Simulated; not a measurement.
The calculation used an electronic-structure code, DFT PBE, scalar-relativistic, plane waves, PAW. Settings: cutoff 420 eV, Γ-centred meshes spaced at most about 0.3 Å⁻¹, and about 0.25 Å⁻¹ or finer for metals (2π included), Gaussian smearing. No spin polarisation.

Temperature and zero-point effects are left out.

Two relaxed structures of Ta4W:

A.

```
CELL_PARAMETERS angstrom
2.32306 1.34122 4.75455
-2.32306 1.34122 4.75455
0.00000 -2.68244 4.75455
ATOMIC_POSITIONS crystal
Ta 0.89751 0.89751 0.89751
Ta 0.10249 0.10249 0.10249
Ta 0.69561 0.69561 0.69561
Ta 0.30439 0.30439 0.30439
W 0.50000 0.50000 0.50000
```

B.

```
CELL_PARAMETERS angstrom
-3.09171 3.09171 2.37396
3.09171 -3.09171 2.37396
3.09171 3.09171 -2.37396
ATOMIC_POSITIONS crystal
Ta 0.88823 0.69715 0.58537
Ta 0.11177 0.30285 0.41463
Ta 0.69715 0.11177 0.80892
Ta 0.30285 0.88823 0.19108
W 0.50000 0.50000 0.00000
```

Problem. Which is lower in energy, and by how much?

Solution. A is lower, by 214 meV/atom. A has Ta and W ordered on bcc sites, space group R-3m (No. 166), 17.8 Å³/atom and no gap on its mesh; B has space group I4/m (No. 87), 18.2 Å³/atom and no gap. Counting all near atoms (those within 1.25 times the shortest distance at each site; a plus sign parts nearer from farther groups), A has Ta 8+6, W 8+6 and B has Ta 12, W 4+8. In A, around Ta on its first site lie 3 W at 2.83 Å, 5 Ta at 2.88–2.92 Å and 6 Ta at 3.25–3.27 Å; Ta on its second site is surrounded by 1 W at 2.79 Å, 7 Ta at 2.81–2.88 Å, 3 Ta at 3.27 Å and 3 W at 3.32 Å; W has 8 Ta at 2.79–2.83 Å and 6 Ta at 3.32 Å. In B, Ta has 1 W at 2.69 Å, 3 Ta at 2.80–2.82 Å, 6 Ta at 3.00–3.09 Å and 2 W at 3.10 Å; around W lie 4 Ta at 2.69 Å and 8 Ta at 3.10 Å. Both come from invented guesses.

Spin–orbit coupling, which can matter for Ta and W, is left out. Cells relaxed within their symmetry can be saddle points.
